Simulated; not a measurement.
## Na5ZrO2: competing structures

Computed with DFT PBE, scalar-relativistic, plane waves, PAW. All cells share a 420 eV cutoff and Γ-centred k meshes spaced at most about 0.3 Å⁻¹ (about 0.25 or finer for metals, 2π included). No spin polarisation.

The zero of energy is the elements' standard structures at the same level (O₂ as a molecule); no fitted shifts are applied.

These are static total energies at zero pressure. The comparison covers the computed candidates alone. In P-3m1, P-4m2, I4/mmm an odd number of electrons in the primitive cell allows no gap without spin; a larger cell or a magnetic state could open one. A magnetic state wasn't ruled out in cells without spin, among them P-3m1, P-4m2, I4/mmm.

Invented guesses were relaxed alike, and ends that match in structure were merged. ΔE counts from the first row. Coordination counts Na or Zr atoms around O (for each partner element, those within 1.25 times its shortest distance or 1.15 times the sum of covalent radii, where it is the nearest in units of that sum or under 1.3; a plus sign parts groups by distance over the sum of covalent radii). The ends were matched against large subsets of the Crystallography Open Database and the Materials Project, so a missing match doesn't prove that a structure is unreported.

| # | reached from | type and space group | atoms | Å³/atom | coordination | ΔE (meV/atom) | gap on mesh (eV) | in databases |
| --- | --- | --- | --- | --- | --- | --- | --- | --- |
| 1 | a cell proposed by chemical analogy | P-3m1 (No. 164) | 8 | 23.4 | O 3+3 | 0 | 0.00 | no match |
| 2 | a cell proposed by chemical analogy | P-4m2 (No. 115) | 8 | 31.0 | O 4 | 183 | 0.00 | no match |
| 3 | HfAl5Ni2 type (I4/mmm) | I4/mmm (No. 139) | 8 | 24.7 | O 1+4 | 286 | 0.00 | no match |

The lowest: Space group P-3m1 (No. 164), trigonal, a = 3.428 Å, c = 18.363 Å. Na on a site of symmetry 3m is surrounded by 3 O at 2.86 Å, 9 Na at 3.43–3.63 Å and 3 Zr at 3.60 Å; around Na on a second site of symmetry 3m lie 12 Na at 3.43–3.70 Å; around Na on a site of symmetry -3m lie 6 Na at 3.43 Å and 6 Na at 3.70 Å; Zr has 6 O at 2.19 Å, 6 Zr at 3.43 Å and 6 Na at 3.60 Å; O is surrounded by 3 Zr at 2.19 Å, 3 O at 2.73 Å and 3 Na at 2.86 Å. Its energy over the elements is −1.14 eV/atom. Whether it is stable depends on the other phases of the system, which aren't compared here. An observed structure of this formula, if there is one, may be missing.

```xyz
8
Lattice="3.4276 0.0000 0.0000 -1.7138 2.9684 0.0000 0.0000 0.0000 18.3631" Properties=species:S:1:pos:R:3 pbc="T T T"
Na    1.7138    0.9895    3.0063
Na    0.0000    1.9789    6.0527
Na    0.0000    0.0000    9.1816
Na    1.7138    0.9895   12.3104
Na    0.0000    1.9789   15.3568
Zr    0.0000    0.0000    0.0000
O     1.7138    0.9895   17.4215
O     0.0000    1.9789    0.9416
```

The second: Space group P-4m2 (No. 115), tetragonal, a = 4.189 Å, c = 14.152 Å. Around Na on a site of symmetry -4m2 lie 4 O at 2.12 Å, 4 Zr at 2.96 Å and 2 Na at 3.18 Å; Na on a site of symmetry 2mm is surrounded by 5 Na at 3.47–3.66 Å and 4 Na at 4.19 Å; around Zr lie 4 O at 2.12 Å and 4 Na at 2.96 Å; O has 2 Na at 2.12 Å, 2 Zr at 2.12 Å, 4 O at 3.02 Å and 2 Na at 3.57 Å; 1 more site not described. Counting Na or Zr atoms around O, the first has O 3+3 and the second has O 4. Cells relaxed within their symmetry can be saddle points. Some types were kept out of the candidates beforehand, so the set may lack a known form.
